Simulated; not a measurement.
ReO3-type ThI3

The computed numbers are results of PBEsol, scalar-relativistic (no spin polarisation) in a plane-wave PAW code at 420 eV, 6×6×6 k-mesh, Gaussian smearing of 0.05 eV. The datasets are the program's generated set soft_2.

```
Th I
1.0
     6.09048    0.00000    0.00000
     0.00000    6.09048    0.00000
     0.00000    0.00000    6.09048
Th I
1 3
Cartesian
  0.0000 0.0000 0.0000
  3.0452 0.0000 0.0000
  0.0000 0.0000 3.0452
  0.0000 3.0452 0.0000
```

This is a trial structure; measured cells of the compound in the Crystallography Open Database are in space group Cccm. The ideal cubic cell shuts out tilts of the octahedra, which such structures often take.

Question: Which orbitals carry the states at the Fermi level, and how many states are there?

Answer: Within 0.1 eV of it: Th 6d 70 %, Th 5f 25 % (shares among the projected shells). The density of states at the Fermi level is about 3.3 states/eV per cell, averaged over 0.3 eV.

Density of states (tetrahedra, averaged over 0.3 eV; states/eV per cell of 4 atoms; energy in eV from the Fermi level; projections on Löwdin-orthogonalised atomic orbitals, summed over sites):

| E | total | I 5p | Th 5f | Th 6d | Th 7s | I 5s |
| --- | --- | --- | --- | --- | --- | --- |
| -5.80 | 2.6 | 1.8 | 0.0 | 0.4 | 0.4 | 0.0 |
| -5.50 | 2.8 | 1.9 | 0.0 | 0.7 | 0.1 | 0.0 |
| -5.20 | 2.5 | 1.8 | 0.0 | 0.6 | 0.1 | 0.0 |
| -4.90 | 5.7 | 4.3 | 0.1 | 1.1 | 0.0 | 0.0 |
| -4.60 | 7.4 | 6.0 | 0.1 | 1.2 | 0.0 | 0.0 |
| -4.30 | 9.7 | 8.2 | 0.2 | 1.0 | 0.0 | 0.0 |
| -4.00 | 6.0 | 5.1 | 0.2 | 0.6 | 0.0 | 0.0 |
| -3.70 | 9.5 | 8.6 | 0.6 | 0.3 | 0.0 | 0.0 |
| -3.40 | 6.7 | 6.3 | 0.3 | 0.1 | 0.0 | 0.0 |
| -3.10 | 4.2 | 4.1 | 0.1 | 0.0 | 0.0 | 0.0 |
| -2.80 | 1.2 | 1.2 | 0.0 | 0.0 | 0.0 | 0.0 |
| -2.50 | 0.0 | 0.0 | 0.0 | 0.0 | 0.0 | 0.0 |
| -2.20 | 0.0 | 0.0 | 0.0 | 0.0 | 0.0 | 0.0 |
| -1.90 | 0.0 | 0.0 | 0.0 | 0.0 | 0.0 | 0.0 |
| -1.60 | 0.0 | 0.0 | 0.0 | 0.0 | 0.0 | 0.0 |
| -1.30 | 0.0 | 0.0 | 0.0 | 0.0 | 0.0 | 0.0 |
| -1.00 | 0.0 | 0.0 | 0.0 | 0.0 | 0.0 | 0.0 |
| -0.70 | 0.0 | 0.0 | 0.0 | 0.0 | 0.0 | 0.0 |
| -0.40 | 1.2 | 0.0 | 0.1 | 1.0 | 0.0 | 0.0 |
| -0.10 | 2.8 | 0.1 | 0.5 | 2.1 | 0.0 | 0.0 |
| 0.20 | 5.0 | 0.2 | 2.2 | 2.2 | 0.0 | 0.0 |
| 0.50 | 14.6 | 0.3 | 12.3 | 1.3 | 0.0 | 0.0 |
| 0.80 | 18.8 | 0.5 | 17.3 | 0.6 | 0.0 | 0.1 |
| 1.10 | 11.4 | 1.0 | 7.7 | 2.3 | 0.2 | 0.1 |
| 1.40 | 8.4 | 1.2 | 2.9 | 3.7 | 0.1 | 0.1 |
| 1.70 | 4.9 | 0.7 | 0.5 | 2.9 | 0.3 | 0.2 |
| 2.00 | 3.9 | 0.6 | 0.2 | 2.2 | 0.3 | 0.2 |
| 2.30 | 1.6 | 0.2 | 0.1 | 0.6 | 0.3 | 0.1 |
| 2.60 | 1.4 | 0.2 | 0.1 | 0.5 | 0.2 | 0.1 |
| 2.90 | 1.6 | 0.2 | 0.0 | 0.5 | 0.2 | 0.1 |
| 3.20 | 3.0 | 0.3 | 0.1 | 0.7 | 0.3 | 0.1 |
| 3.50 | 2.9 | 0.2 | 0.0 | 0.4 | 0.3 | 0.1 |
| 3.80 | 3.0 | 0.2 | 0.0 | 0.4 | 0.2 | 0.0 |
| 4.10 | 4.2 | 0.2 | 0.0 | 0.4 | 0.2 | 0.0 |
| 4.40 | 4.4 | 0.2 | 0.1 | 0.4 | 0.2 | 0.0 |
| 4.70 | 4.3 | 0.1 | 0.0 | 0.3 | 0.1 | 0.0 |

With 63 valence electrons in the calculation's cell and no magnetic order, the bands, two electrons each, can't all be full or empty: band theory demands a metal. (Only strong correlation, outside this picture, could make a Mott insulator of it.) A formal count (Th⁴⁺, I⁻) leaves 1 electron a formula unit beyond the anions' closed shells. It goes into the bands above the anion p states, which fits the metal found.

No spin–orbit coupling, a notable omission for heavy elements. Spin polarisation wasn't tried. The program warned that the potential is rough where the density is thin (voids or gaps), so long spacings are poorly fixed.

Time and hardware: the PBEsol single point behind this (4 atoms in its input) took 29 s on 4 threads of Arm Neoverse N1, with a peak memory of 0.92 GiB. Launch command: `dft run input.yaml --threads 4 --pin off --max-ram 4096MiB --backend cpu --events-out ev --progress --plain --runs-dir out`. The host was shared, and the program was a development build.
